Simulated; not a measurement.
## La2LuN3: competing structures

Method: DFT PBE, scalar-relativistic, plane waves, PAW. Settings: cutoff 420 eV, Γ-centred meshes spaced at most about 0.3 Å⁻¹, and about 0.25 Å⁻¹ or finer for metals (2π included), Gaussian smearing. No spin polarisation.

Formation energies are uncorrected and refer to the elements' standard structures at the same level (N₂ as a molecule).

These are static total energies at zero pressure. The comparison covers the computed candidates alone. Kohn–Sham gaps at this level usually fall short of measured ones.

Invented guesses were relaxed alike, and ends that match in structure were merged. ΔE counts from the first row. Coordination counts N atoms around La and Lu (those within 1.25 times the shortest such distance or 1.15 times the sum of covalent radii; a plus sign parts nearer from farther groups; the shortest distance is added where it is long for a bond). The ends were matched against large subsets of the Crystallography Open Database and the Materials Project, so a missing match doesn't prove that a structure is unreported.

```
#            reached from  type and space group  atoms  Å³/atom            coordination  ΔE (meV/atom)  gap on mesh (eV)  in databases
1   Na3BrCl2 type (P-3m1)       P-3m1 (No. 164)      6     16.9              La 6, Lu 6              0              0.24      no match
2             random cell      P4/mmm (No. 123)      6     21.4            La 5, Lu 2+4             74              0.00      no match
3             random cell      P4/mmm (No. 123)      6     21.0          La 2+2, Lu 2+4            655              0.00      no match
4     NaH2Pd3 type (Cmmm)         Cmmm (No. 65)      6     21.2              La 5, Lu 2           1061              0.00      no match
5  LaAl3Pd2 type (P6/mmm)      P6/mmm (No. 191)      6     20.0  La 6, Lu 12 from 3.6 Å           1242              0.00      no match
```

The lowest: Space group P-3m1 (No. 164), trigonal, a = 3.619 Å, c = 8.938 Å. Around La lie 6 N at 2.61–2.62 Å and 3 Lu at 3.57 Å; Lu has 6 N at 2.48 Å and 6 La at 3.57 Å; N on a site of symmetry -3m is surrounded by 6 La at 2.62 Å; N on a site of symmetry 3m is surrounded by 3 Lu at 2.48 Å and 3 La at 2.61 Å. Its energy over the elements is −1.363 eV/atom. It lies below the elements, which doesn't yet make it stable against other compounds or structures. An observed structure of this formula, if there is one, may be missing.

```cif
data_structure
_symmetry_space_group_name_H-M 'P-3m1'
_symmetry_Int_Tables_number 164
_cell_length_a 3.6185
_cell_length_b 3.6185
_cell_length_c 8.9379
_cell_angle_alpha 90.000
_cell_angle_beta 90.000
_cell_angle_gamma 120.000
_cell_volume 101.35
loop_
_atom_site_label
_atom_site_type_symbol
_atom_site_symmetry_multiplicity
_atom_site_Wyckoff_symbol
_atom_site_fract_x
_atom_site_fract_y
_atom_site_fract_z
_atom_site_occupancy
La1 La 2 d 0.33333 0.66667 0.67607 1
Lu1 Lu 1 a 0.00000 0.00000 0.00000 1
N1 N 1 b 0.00000 0.00000 0.50000 1
N2 N 2 d 0.33333 0.66667 0.14900 1
```

The second: Space group P4/mmm (No. 123), tetragonal, a = 3.559 Å, c = 10.143 Å. Around La lie 5 N at 2.50–2.53 Å, 4 Lu at 3.55 Å and 4 La at 3.56 Å; around Lu lie 2 N at 2.26 Å, 4 N at 2.52 Å, 8 La at 3.55 Å and 4 Lu at 3.56 Å; N on a site of symmetry 4mm has 1 Lu at 2.26 Å and 4 La at 2.53 Å; around N on a site of symmetry 4/mmm lie 2 La at 2.50 Å and 4 Lu at 2.52 Å. Counting N atoms around La and Lu, the first has La 6, Lu 6 and the second has La 5, Lu 2+4. Cells relaxed within their symmetry can be saddle points.

```
La Lu N
1.0
     3.55889    0.00000    0.00000
     0.00000    3.55889    0.00000
     0.00000    0.00000   10.14308
La Lu N
2 1 3
Direct
  0.50000 0.50000 0.24625
  0.50000 0.50000 0.75375
  0.00000 0.00000 0.00000
  0.00000 0.00000 0.77671
  0.00000 0.00000 0.22329
  0.50000 0.50000 0.00000
```

Some candidate types were left out of the draw beforehand, so a known form may be missing.
